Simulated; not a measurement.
# Zr started on a Ca site and Ca started on a Ti site in perovskite CaTiO3, 40 atoms, charge 0

How does the host give way around this defect, and what happens to the levels at the gap? The levels of theory are PBEsol, HSE06 and r²SCAN.

Method: density functional theory, PAW datasets, plane waves.

### 1 The starting cell

40 atoms (8 Ca, 1 Zr, 7 Ti, 24 O); a = 7.683 Å, b = 7.683 Å, c = 7.683 Å, α = 90.00°, β = 90.00°, γ = 90.00°. All atoms were shaken off their sites by about 0.02 Å along each axis. Defect site 1: (0.500, 0.500, 0.500). Defect site 2: (0.250, 0.250, 0.250).

The runs, in order: (2) PBEsol relaxation at the single k point (¼, ¼, ¼), on 8 threads of AMD EPYC 7R43; (3) HSE06 single point at the single k point (¼, ¼, ¼), on 8 threads of AMD EPYC 7R43; (4) r²SCAN single point at the single k point (¼, ¼, ¼), on 8 threads of AMD EPYC 7R43.

### 2 Relaxation of the positions (PBEsol)

The input, in.yaml:

```yaml
crystal:
  lattice:
    - [7.682614, 0.000000, 0.000000]
    - [0.000000, 7.682614, 0.000000]
    - [0.000000, 0.000000, 7.682614]
  atoms:
    - { symbol: Ca, position: [0.996302, 0.004769, 0.001253] }
    - { symbol: Ca, position: [0.998260, 0.001954, 0.496957] }
    - { symbol: Ca, position: [0.001881, 0.499584, 0.000282] }
    - { symbol: Ca, position: [0.003976, 0.500326, 0.502361] }
    - { symbol: Ca, position: [0.499143, 0.002051, 0.003846] }
    - { symbol: Ca, position: [0.502866, 0.000071, 0.500861] }
    - { symbol: Ca, position: [0.500097, 0.500384, 0.001700] }
    - { symbol: Ca, position: [0.252906, 0.251114, 0.254059] }
    - { symbol: Zr, position: [0.499125, 0.498882, 0.503693] }
    - { symbol: Ti, position: [0.249612, 0.254985, 0.748304] }
    - { symbol: Ti, position: [0.248992, 0.745663, 0.249261] }
    - { symbol: Ti, position: [0.252198, 0.749445, 0.748286] }
    - { symbol: Ti, position: [0.748526, 0.254786, 0.249815] }
    - { symbol: Ti, position: [0.749224, 0.250529, 0.750094] }
    - { symbol: Ti, position: [0.753105, 0.745932, 0.250179] }
    - { symbol: Ti, position: [0.750456, 0.753772, 0.749165] }
    - { symbol: O, position: [0.248351, 0.252492, 0.999874] }
    - { symbol: O, position: [0.246480, 0.250012, 0.498999] }
    - { symbol: O, position: [0.248549, 0.749694, 0.998873] }
    - { symbol: O, position: [0.251162, 0.754250, 0.498011] }
    - { symbol: O, position: [0.746529, 0.244569, 0.000894] }
    - { symbol: O, position: [0.747222, 0.246965, 0.500394] }
    - { symbol: O, position: [0.747558, 0.748334, 0.003974] }
    - { symbol: O, position: [0.751024, 0.753827, 0.498194] }
    - { symbol: O, position: [0.998284, 0.254035, 0.250437] }
    - { symbol: O, position: [0.000469, 0.250712, 0.748387] }
    - { symbol: O, position: [0.004716, 0.752524, 0.251207] }
    - { symbol: O, position: [0.999146, 0.747935, 0.751301] }
    - { symbol: O, position: [0.498849, 0.250827, 0.253635] }
    - { symbol: O, position: [0.499880, 0.254280, 0.753214] }
    - { symbol: O, position: [0.502159, 0.750528, 0.248001] }
    - { symbol: O, position: [0.495346, 0.749223, 0.751571] }
    - { symbol: O, position: [0.246783, 0.999899, 0.247603] }
    - { symbol: O, position: [0.245680, 0.002375, 0.749729] }
    - { symbol: O, position: [0.257250, 0.497415, 0.248424] }
    - { symbol: O, position: [0.249218, 0.505396, 0.749258] }
    - { symbol: O, position: [0.749015, 0.002988, 0.244975] }
    - { symbol: O, position: [0.746839, 0.002245, 0.752270] }
    - { symbol: O, position: [0.751494, 0.499834, 0.248613] }
    - { symbol: O, position: [0.750054, 0.496755, 0.750176] }
  symmetry: { detect: false }
kpoints:
  mp_grid: { grid: [1, 1, 1], shift: [0.25, 0.25, 0.25] }
hamiltonian:
  xc: pbesol
scf:
  occupations: { method: fermi_dirac, width: 0.01 }
relax:
  f_tol: 0.03
  max_steps: 80
  escape_saddle: false
  adjacent_minimum: "off"
output:
  forces: true
  eigenvalues: true
  populations: true
```

Launch:

```sh
dft run in.yaml --threads 8 --pin off --max-ram 13300MiB --runs-dir r --events-out ev --progress --plain
```

The log of the run:

```text
Pseudopotentials: kind: paw
Functional definition: PBEsol
  exchange = pbesol_x
  correlation = pbesol_c
Crystal: 40 atoms, lattice volume = 453.448 Å³
Basis set: ecut = 420 eV, 8829 PW (Γ), exchange–correlation on 108×108×108 points (8 copies of the dense FFT grid, shifted against one another)
Bands: 200, of which v1, the nominal top of the filled ones, is band 160 counted from 1 (159 counted from 0)
Symmetry: 1 space group operations
k-points: 1
Non-local potential: Ca, projectors of the file, l = 0: 3, l = 1: 2, l = 2: 2
Non-local potential: Zr, projectors of the file, l = 0: 3, l = 1: 2, l = 2: 2, l = 3: 2
Non-local potential: Ti, projectors of the file, l = 0: 3, l = 1: 2, l = 2: 3, l = 3: 1
Non-local potential: O, projectors of the file, l = 0: 2, l = 1: 2, l = 2: 1
PAW form: soft (Blöchl's): semilocal exchange-correlation on the pseudo side does not see the compensation charge
PAW frozen core: Ca, regenerated for the run's functional, and the local potential with it (the file was generated under x = pbe(κ = 0.804, μ = 0.2195149727645171), c = pbe(β = 0.06672455060314922))
PAW frozen core: Zr, regenerated for the run's functional, and the local potential with it (the file was generated under x = pbe(κ = 0.804, μ = 0.2195149727645171), c = pbe(β = 0.06672455060314922))
PAW frozen core: Ti, regenerated for the run's functional, and the local potential with it (the file was generated under x = pbe(κ = 0.804, μ = 0.2195149727645171), c = pbe(β = 0.06672455060314922))
PAW frozen core: O, regenerated for the run's functional, and the local potential with it (the file was generated under x = pbe(κ = 0.804, μ = 0.2195149727645171), c = pbe(β = 0.06672455060314922))
PAW one-centre angular grid: Ca, 110 points (default); XC on 64 Gauss nodes
PAW one-centre angular grid: Zr, 590 points (default); XC on 64 Gauss nodes
PAW one-centre angular grid: Ti, 590 points (default); XC on 64 Gauss nodes
PAW one-centre angular grid: O, 110 points (default); XC on 64 Gauss nodes
Initial density: superposition of atomic densities (neutral atoms: chi_scale 0, normalization atom), corrected by the library's trained network
Initial wavefunctions: pseudopotential atomic-orbital guess
Functional: x = pbesol(κ = 0.804, μ = 0.12345679012345678), c = pbesol(β = 0.046)
SCF iter   1: F=—  HF=-49311.343013 eV  |F-HF|=—  |Δ(HF+E_count)|=         —  Δρ=1.82e-2  dr2=1.30e0  ethr=1.77e-3  ⟨swp⟩=6.0  Hψ=825  notcnv=0  defer=14
preconditioner: auto → Resta (q_TF=auto, 2.574 Å⁻¹)  ε∞=5.5  [insulator: Δε(μ)=1.302 eV  Ē_g=12.781 eV  σ=0.010 eV  W_gap=1.00  n_scr=122 (ndim 8)  ℏωp=27.0 eV  f_vac=0.000  D(μ)=0.00/eV (n_scr^D=0)  ε∞_Penn≈5.5]
SCF iter   2: F=—  HF=-49311.070838 eV  |F-HF|=—  |Δ(HF+E_count)|=   2.72e-1  Δρ=4.79e-3  dr2=1.21e-1  ethr=4.08e-4  ⟨swp⟩=2.0  Hψ=309  notcnv=0  defer=32
SCF iter   3: F=—  HF=-49311.049243 eV  |F-HF|=—  |Δ(HF+E_count)|=   2.16e-2  Δρ=1.42e-3  dr2=1.15e-2  ethr=3.80e-5  ⟨swp⟩=2.0  Hψ=248  notcnv=0  defer=32
SCF iter   4: F=—  HF=-49311.047893 eV  |F-HF|=—  |Δ(HF+E_count)|=   1.35e-3  Δρ=2.35e-4  dr2=5.61e-4  ethr=3.59e-6  ⟨swp⟩=2.0  Hψ=277  notcnv=0  defer=32
SCF iter   5: F=—  HF=-49311.047814 eV  |F-HF|=—  |Δ(HF+E_count)|=   7.92e-5  Δρ=1.02e-4  dr2=6.71e-5  ethr=1.75e-7  ⟨swp⟩=2.0  Hψ=240  notcnv=0  defer=32
SCF iter   6: F=-49311.047797 eV  HF=-49311.047801 eV  |F-HF|=3.65e-6  |Δ(HF+E_count)|=   1.35e-5  Δρ=3.15e-5  dr2=5.90e-6  ethr=7.03e-9  ⟨swp⟩=18.0  Hψ=1141  notcnv=0
SCF 1 converged in 6 iterations: F = -49311.047797 eV  dr2 = 5.90e-6
relax step   1: F+E_penalty+E_count = -49311.04779701 eV  Δ(F+E_penalty+E_count) = +0.000e0 eV  max|allowed force component| = 6.531e0 eV/Å  Δτ_max = 0.0000 Å  (6 SCF iters, dr2 threshold 2.25e-5 eV, accepted)
Initial density: handed on by an earlier stage of this run
Initial wavefunctions: those handed on with the density
iter 1 solved again at ethr=2.22e-4 eV; its pass at ethr=3.10e-3 eV (dr2=7.09e-1 eV) is discarded
SCF iter   1: F=—  HF=-49315.029886 eV  |F-HF|=—  |Δ(HF+E_count)|=         —  Δρ=1.41e-2  dr2=7.20e-1  ethr=2.22e-4  ⟨swp⟩=2.0  Hψ=778  notcnv=0  defer=34
preconditioner: auto → Resta (q_TF=auto, 2.574 Å⁻¹)  ε∞=5.2  [insulator: Δε(μ)=2.472 eV  Ē_g=13.161 eV  σ=0.010 eV  W_gap=1.00  n_scr=122 (ndim 8)  ℏωp=27.0 eV  f_vac=0.001  D(μ)=0.00/eV (n_scr^D=0)  ε∞_Penn≈5.2]
SCF iter   2: F=—  HF=-49314.878440 eV  |F-HF|=—  |Δ(HF+E_count)|=   1.51e-1  Δρ=6.16e-3  dr2=1.36e-1  ethr=2.22e-4  ⟨swp⟩=2.0  Hψ=292  notcnv=0  defer=34
SCF iter   3: F=—  HF=-49314.852283 eV  |F-HF|=—  |Δ(HF+E_count)|=   2.62e-2  Δρ=1.51e-3  dr2=1.03e-2  ethr=4.24e-5  ⟨swp⟩=3.0  Hψ=299  notcnv=0  defer=34
SCF iter   4: F=—  HF=-49314.850140 eV  |F-HF|=—  |Δ(HF+E_count)|=   2.14e-3  Δρ=3.61e-4  dr2=7.02e-4  ethr=3.23e-6  ⟨swp⟩=2.0  Hψ=313  notcnv=0  defer=34
SCF iter   5: F=—  HF=-49314.850084 eV  |F-HF|=—  |Δ(HF+E_count)|=   5.61e-5  Δρ=1.30e-4  dr2=7.83e-5  ethr=2.19e-7  ⟨swp⟩=2.0  Hψ=286  notcnv=0  defer=34
SCF iter   6: F=-49314.850084 eV  HF=-49314.850088 eV  |F-HF|=3.91e-6  |Δ(HF+E_count)|=   4.81e-6  Δρ=4.17e-5  dr2=7.85e-6  ethr=2.45e-8  ⟨swp⟩=15.0  Hψ=994  notcnv=0
SCF 2 converged in 6 iterations: F = -49314.850084 eV  dr2 = 7.85e-6
relax step   2: F+E_penalty+E_count = -49314.85008442 eV  Δ(F+E_penalty+E_count) = -3.802e0 eV  max|allowed force component| = 1.328e0 eV/Å  Δτ_max = 0.1954 Å  (6 SCF iters, dr2 threshold 1.00e-4 eV, accepted)
SCF iter   1: F=—  HF=-49315.851117 eV  |F-HF|=—  |Δ(HF+E_count)|=         —  Δρ=9.99e-3  dr2=4.15e-1  ethr=1.44e-3  ⟨swp⟩=4.0  Hψ=397  notcnv=0  defer=34
preconditioner: auto → Resta (q_TF=auto, 2.574 Å⁻¹)  ε∞=5.2  [insulator: Δε(μ)=2.585 eV  Ē_g=13.236 eV  σ=0.010 eV  W_gap=1.00  n_scr=122 (ndim 8)  ℏωp=27.0 eV  f_vac=0.000  D(μ)=0.00/eV (n_scr^D=0)  ε∞_Penn≈5.2]
SCF iter   2: F=—  HF=-49315.761553 eV  |F-HF|=—  |Δ(HF+E_count)|=   8.96e-2  Δρ=4.94e-3  dr2=1.28e-1  ethr=1.30e-4  ⟨swp⟩=2.0  Hψ=335  notcnv=0  defer=34
SCF iter   3: F=—  HF=-49315.731491 eV  |F-HF|=—  |Δ(HF+E_count)|=   3.01e-2  Δρ=7.59e-4  dr2=5.92e-3  ethr=4.02e-5  ⟨swp⟩=3.0  Hψ=298  notcnv=0  defer=34
[... from here the SCF cycle lines were not kept, up to the last twenty ...]
relax step   3: F+E_penalty+E_count = -49315.72929600 eV  Δ(F+E_penalty+E_count) = -8.792e-1 eV  max|allowed force component| = 1.218e0 eV/Å  Δτ_max = 0.1517 Å  (6 SCF iters, dr2 threshold 1.00e-4 eV, accepted)
[... from here on, the SCF cycles and remarks between the steps are left out ...]
relax step   4: F+E_penalty+E_count = -49316.29774208 eV  Δ(F+E_penalty+E_count) = -5.684e-1 eV  max|allowed force component| = 9.423e-1 eV/Å  Δτ_max = 0.1942 Å  (6 SCF iters, dr2 threshold 9.27e-5 eV, accepted)
relax step   5: F+E_penalty+E_count = -49316.69242127 eV  Δ(F+E_penalty+E_count) = -3.947e-1 eV  max|allowed force component| = 2.715e0 eV/Å  Δτ_max = 0.1746 Å  (6 SCF iters, dr2 threshold 1.00e-4 eV, accepted)
relax step   6: F+E_penalty+E_count = -49318.32803898 eV  Δ(F+E_penalty+E_count) = -1.636e0 eV  max|allowed force component| = 1.000e0 eV/Å  Δτ_max = 0.2000 Å  (6 SCF iters, dr2 threshold 1.00e-4 eV, accepted)
relax step   7: F+E_penalty+E_count = -49319.86604361 eV  Δ(F+E_penalty+E_count) = -1.538e0 eV  max|allowed force component| = 1.076e0 eV/Å  Δτ_max = 0.2000 Å  (6 SCF iters, dr2 threshold 1.00e-4 eV, accepted)
relax step   8: F+E_penalty+E_count = -49321.19947617 eV  Δ(F+E_penalty+E_count) = -1.333e0 eV  max|allowed force component| = 9.523e-1 eV/Å  Δτ_max = 0.1949 Å  (6 SCF iters, dr2 threshold 1.00e-4 eV, accepted)
relax step   9: F+E_penalty+E_count = -49322.24719783 eV  Δ(F+E_penalty+E_count) = -1.048e0 eV  max|allowed force component| = 6.309e-1 eV/Å  Δτ_max = 0.2000 Å  (6 SCF iters, dr2 threshold 1.00e-4 eV, accepted)
relax step  10: F+E_penalty+E_count = -49322.69199904 eV  Δ(F+E_penalty+E_count) = -4.448e-1 eV  max|allowed force component| = 4.408e-1 eV/Å  Δτ_max = 0.2000 Å  (6 SCF iters, dr2 threshold 1.00e-4 eV, accepted)
relax step  11: F+E_penalty+E_count = -49322.98477523 eV  Δ(F+E_penalty+E_count) = -2.928e-1 eV  max|allowed force component| = 3.499e-1 eV/Å  Δτ_max = 0.2000 Å  (6 SCF iters, dr2 threshold 8.53e-5 eV, accepted)
relax step  12: F+E_penalty+E_count = -49323.11149396 eV  Δ(F+E_penalty+E_count) = -1.267e-1 eV  max|allowed force component| = 3.046e-1 eV/Å  Δτ_max = 0.2000 Å  (6 SCF iters, dr2 threshold 5.98e-5 eV, accepted)
relax step  13: F+E_penalty+E_count = -49323.12712261 eV  Δ(F+E_penalty+E_count) = -1.563e-2 eV  max|allowed force component| = 4.243e-2 eV/Å  Δτ_max = 0.0500 Å  (6 SCF iters, dr2 threshold 5.85e-5 eV, accepted)
relax step  14: F+E_penalty+E_count = -49323.12712271 eV  Δ(F+E_penalty+E_count) = -1.047e-7 eV  max|allowed force component| = 4.241e-2 eV/Å  Δτ_max = 0.0000 Å  (6 SCF iters, accepted)
SCF iter   1: F=—  HF=-49323.128973 eV  |F-HF|=—  |Δ(HF+E_count)|=         —  Δρ=9.84e-4  dr2=4.71e-3  ethr=1.07e-5  ⟨swp⟩=3.0  Hψ=342  notcnv=0  defer=36
preconditioner: auto → Resta (q_TF=auto, 2.574 Å⁻¹)  ε∞=5.0  [insulator: Δε(μ)=2.963 eV  Ē_g=13.591 eV  σ=0.010 eV  W_gap=1.00  n_scr=122 (ndim 8)  ℏωp=27.4 eV  f_vac=0.007  D(μ)=0.00/eV (n_scr^D=0)  ε∞_Penn≈5.0]
SCF iter   2: F=—  HF=-49323.127986 eV  |F-HF|=—  |Δ(HF+E_count)|=   9.87e-4  Δρ=4.94e-4  dr2=1.32e-3  ethr=1.47e-6  ⟨swp⟩=2.0  Hψ=231  notcnv=0  defer=36
SCF iter   3: F=—  HF=-49323.127617 eV  |F-HF|=—  |Δ(HF+E_count)|=   3.69e-4  Δρ=9.03e-5  dr2=6.02e-5  ethr=4.12e-7  ⟨swp⟩=2.0  Hψ=287  notcnv=0  defer=36
SCF iter   4: F=—  HF=-49323.128621 eV  |F-HF|=—  |Δ(HF+E_count)|=   1.00e-3  Δρ=2.90e-5  dr2=3.61e-6  ethr=1.88e-8  ⟨swp⟩=2.0  Hψ=281  notcnv=0  defer=36
SCF iter   5: F=—  HF=-49323.128622 eV  |F-HF|=—  |Δ(HF+E_count)|=   8.97e-7  Δρ=1.17e-5  dr2=5.00e-7  ethr=1.13e-9  ⟨swp⟩=2.0  Hψ=281  notcnv=0  defer=36
SCF iter   6: F=-49323.128622 eV  HF=-49323.128622 eV  |F-HF|=4.21e-9  |Δ(HF+E_count)|=   4.18e-8  Δρ=2.28e-6  dr2=2.23e-8  ethr=3.13e-11  ⟨swp⟩=12.0  Hψ=875  notcnv=0
SCF 15 converged in 6 iterations: F = -49323.128622 eV  dr2 = 2.23e-8
relax step  15: F+E_penalty+E_count = -49323.12862224 eV  Δ(F+E_penalty+E_count) = -1.500e-3 eV  max|allowed force component| = 2.856e-2 eV/Å  Δτ_max = 0.0150 Å  (6 SCF iters, accepted)
SCF converged after 6 iterations
Free energy (F): -49323.128622 eV
Harris-Foulkes:  -49323.128622 eV  (|F-HF|=4.21e-9)
Internal energy: -49323.128622 eV  (E = F + TS)
E sigma→0 (E₀):  -49323.128622 eV
Fermi energy:    10.375017 eV
--- Per-component energies (eV) ---
  E_band       = -2065.506852
  E_kinetic    = 8700.973896
  E_local      = -19078.446148  (includes V_loc(G=0)·N_el)
  E_nonlocal   = 1780.510961
  E_hartree    = 6921.549986
  E_xc         = -3703.703879
  E_vxc        = -4689.226766  (∫ρ·V_xc dr)
  E_paw        = -20390.616709  (= ΣΔE_a)
  E_vpaw       = -2622.476380  (= ΣTr[D̂ρ^β])
  E_aug_tail   = 0.059253  (compensation charges beyond the density's cutoff)
  E_ewald      = -23556.394657
  E_core_change = 2.938675  (= ΣΔE_core)
  E_smearing   = -0.000000  (= −TS)
  E_closure    = 0.000000  (closes the sum)
  Σ components = -49323.128622   (vs F -49323.128622, Δ=0.00e0)
--- Forces (eV/Å), atoms counted from 1 ---
  atom   1  Ca     0.00611065     0.00215504     0.00006247
  atom   2  Ca     0.00188517     0.00641662    -0.00166824
  atom   3  Ca    -0.00262297    -0.00637393    -0.00456473
  atom   4  Ca     0.00431820    -0.00205857     0.00593869
  atom   5  Ca    -0.00310727    -0.00257817     0.00030608
  atom   6  Ca    -0.00550127     0.00430890     0.00047289
  atom   7  Ca    -0.00268037    -0.00070741    -0.01119159
  atom   8  Ca    -0.00935715    -0.00746041    -0.00504004
  atom   9  Zr    -0.01502755     0.00113489     0.02856022
  atom  10  Ti    -0.00978997    -0.00163152    -0.00313907
  atom  11  Ti     0.00548225     0.01249559    -0.00610381
  atom  12  Ti     0.00500673     0.00353166     0.00444366
  atom  13  Ti    -0.00006966     0.00174132     0.01002717
  atom  14  Ti    -0.00174174     0.00145687    -0.00166326
  atom  15  Ti     0.00590992     0.00128504     0.00181029
  atom  16  Ti    -0.00770131    -0.00238032     0.00049538
  atom  17  O      0.00488716     0.00423039     0.00032000
  atom  18  O      0.00814987    -0.00058729    -0.00473588
  atom  19  O     -0.00168425    -0.00317409     0.00680462
  atom  20  O     -0.00035095    -0.00432660    -0.00709228
  atom  21  O      0.00455388    -0.00015074    -0.00171414
  atom  22  O     -0.00202888     0.00074483    -0.00437936
  atom  23  O     -0.00296851    -0.00056712     0.00558890
  atom  24  O      0.00118490     0.00224045    -0.00518048
  atom  25  O      0.00085276    -0.00184730    -0.00282077
  atom  26  O      0.00069734     0.00175843     0.00130924
  atom  27  O     -0.00145351     0.00560787    -0.00360196
  atom  28  O     -0.00339588     0.00274027     0.00072180
  atom  29  O      0.00290611    -0.00496039    -0.00785085
  atom  30  O      0.00502184     0.00606626     0.00373783
  atom  31  O      0.00246663     0.00096406    -0.00028827
  atom  32  O      0.00285377    -0.00139999    -0.00198449
  atom  33  O     -0.00226358    -0.00791782     0.00104183
  atom  34  O     -0.00251694    -0.00046303     0.00053976
  atom  35  O      0.00477351    -0.00173779    -0.00562640
  atom  36  O      0.00540332    -0.00141579     0.00604546
  atom  37  O     -0.00190860     0.00039114     0.00107138
  atom  38  O     -0.00052940    -0.00393257    -0.00029124
  atom  39  O     -0.00024590    -0.00290497    -0.00540207
  atom  40  O      0.00443416    -0.00074227     0.00499516
  max |Σ_I F_I| component: 4.84e-5 eV/Å
--- Band table (eV) ---
  k-point 0: bands = [... 148 lower levels ..., "8.3059", "8.3326", "8.3599", "8.4190", "8.4939", "8.5350", "8.5899", "8.6435", "8.7230", "8.7533", "8.8103", "8.8931", "11.8569", "11.9692", "12.1359", "12.3913", "12.5125", "12.5431", "12.6165", "12.6765", "12.7238", "12.8130", "12.8663", "12.9383", ... 28 higher levels ...]
--- Relaxed structure (15 steps of the walk, 15 accepted, 0 SCFs on fresh bases) ---
  F+E_penalty+E_count = -49323.12862224 eV   max|allowed force component| = 2.856e-2 eV/Å
  atoms:
    - { symbol: Ca, position: [0.9952093924704941, -0.06418989450163749, -0.0005206737895549165] }
    - { symbol: Ca, position: [1.0033529983168643, -0.014305270540084654, 0.4647431987278818] }
[... 1 atom left out ...]
    - { symbol: Ca, position: [0.00976726994288076, 0.476974283536155, 0.49655361736111225] }
[... 3 atoms left out ...]
    - { symbol: Ca, position: [0.24443207615438794, 0.2552513446994463, 0.23192667723920124] }
    - { symbol: Zr, position: [0.4947379753239449, 0.41908833018083597, 0.5029763653078916] }
    - { symbol: Ti, position: [0.23592520747666929, 0.23438116240728857, 0.761475231075509] }
    - { symbol: Ti, position: [0.25097756358065015, 0.7461957995835834, 0.24335757567398295] }
[... 1 atom left out ...]
    - { symbol: Ti, position: [0.7571833315268698, 0.24706373771353238, 0.23575147088923895] }
[... 4 atoms left out ...]
    - { symbol: O, position: [0.22082997985748518, 0.22399165466851473, 0.5194028377767048] }
[... 10 atoms left out ...]
    - { symbol: O, position: [0.5214083992591525, 0.21951825726367638, 0.32271292781573796] }
[... 5 atoms left out ...]
    - { symbol: O, position: [0.3133986428506238, 0.5234318372509724, 0.3368049583707392] }
[... 5 atoms left out; the next input holds them all, rounded ...]
--- Löwdin populations: 40 sites ---
  site symbol       q [e]
     0     Ca      8.2952
     1     Ca      8.2981
     2     Ca      8.2989
     3     Ca      8.2991
     4     Ca      8.2982
     5     Ca      8.2959
     6     Ca      8.2991
     7     Ca      8.3039
     8     Zr     10.6665
     9     Ti     10.8185
    10     Ti     10.8017
    11     Ti     10.7989
    12     Ti     10.8072
    13     Ti     10.7960
    14     Ti     10.7883
    15     Ti     10.7922
    16      O      6.9935
    17      O      6.9396
    18      O      6.8945
    19      O      6.8211
    20      O      6.8529
    21      O      6.8229
    22      O      6.9210
    23      O      6.8000
    24      O      6.9663
    25      O      6.8280
    26      O      6.8952
    27      O      6.8610
    28      O      6.8563
    29      O      6.8036
    30      O      6.8375
    31      O      6.8544
    32      O      6.9937
    33      O      6.8262
    34      O      6.7983
    35      O      6.7561
    36      O      6.8518
    37      O      6.8059
    38      O      6.6980
    39      O      6.7740
  spilling = 0.009033 (of n_electrons = 320.000000)
```

Wall time 65 s (8 threads of AMD EPYC 7R43, shared host); peak memory 1 GiB.

The walk:

```csv
accepted step,energy change (eV),largest force component (eV/Å),SCF cycles
1,0.000,6.531,6
2,-3.802,1.328,6
3,-4.681,1.218,6
4,-5.250,0.942,6
5,-5.645,2.715,6
6,-7.280,1.000,6
7,-8.818,1.076,6
8,-10.152,0.952,6
9,-11.199,0.631,6
10,-11.644,0.441,6
11,-11.937,0.350,6
12,-12.064,0.305,6
13,-12.079,0.042,6
14,-12.079,0.042,6
15,-12.081,0.029,6
```

Largest shifts, less the median shift:

```csv
atom,shift (Å),dx,dy,dz
O35,0.868,0.454,0.228,0.703
O39,0.786,-0.506,0.150,0.583
O17,0.774,0.690,0.296,-0.189
O25,0.702,-0.152,0.672,-0.139
O29,0.626,0.196,-0.212,0.555
O36,0.623,0.491,0.060,-0.380
O40,0.592,-0.421,0.127,-0.397
Zr9,0.585,-0.011,-0.585,0.019
```

Distances from the placed atom Zr9:

```csv
atom,before (Å),after (Å),own shift (Å)
O35,2.702,2.053,0.829
O29,2.706,2.076,0.608
O39,2.757,2.141,0.779
O30,2.684,2.155,0.568
O36,2.692,2.170,0.619
O40,2.702,2.230,0.620
O18,2.725,2.587,0.322
O22,2.716,2.843,0.522
```

Spacing of the frontier levels at the single k point (¼, ¼, ¼): 2.96 eV (8.893 to 11.857 eV).

[end of part 1 of 3]
